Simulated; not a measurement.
# Notes on LaSi2Rh2

```
Rh La Si
1.0
     0.00000    4.12491    0.00000
     4.12491    0.00000    0.00000
     2.06245    2.06245   -5.08333
Rh La Si
2 1 2
Direct
  0.75000 0.25000 0.50000
  0.25000 0.75000 0.50000
  0.00000 0.00000 0.00000
  0.37700 0.37700 0.24600
  0.62300 0.62300 0.75400
```

Single point with r2SCAN, no spin polarisation. Cutoff 500 eV, PAW datasets, 9×9×9 Γ-centred k mesh, fermi-dirac filling (width 0.1 eV).

(1) Give the Bader charges.

(2) Where is the largest force?

(3) Metal or insulator?

(4) Is the cell too large or too small?

Origin: a known structure type with other elements, at an estimated volume, so it need not be a known compound. Caveats: f levels without a U or exact exchange are poorly placed.

It took 57 s on 1 thread of Intel(R) Xeon(R) 6975P-C (Granite Rapids), on a shared host, peak memory 0.86 GiB, starting from a saved density. The time holds forces, stress, Bader, DOS, bands, ELF.

## Answers

(1) Bader charges in e: La +1.55, Si +0.12, Rh -0.89. In the mean La gives up most and Rh takes most.

(2) The largest is on Si4 (and as large on other atoms): 0.77 eV/Å, components (0.00, 0.00, -0.77). It makes 58° with the line to a nearest neighbour, Rh1 at 2.43 Å.

(3) It is a metal, with about 2.3 states/eV a cell as the mean within 0.25 eV of the Fermi level, mostly Rh d (35 %), La d (29 %) and Si p (23 %).

(4) The pressure is 0.8 GPa (compression positive), so with the atoms held at these fractions the cell would first expand.
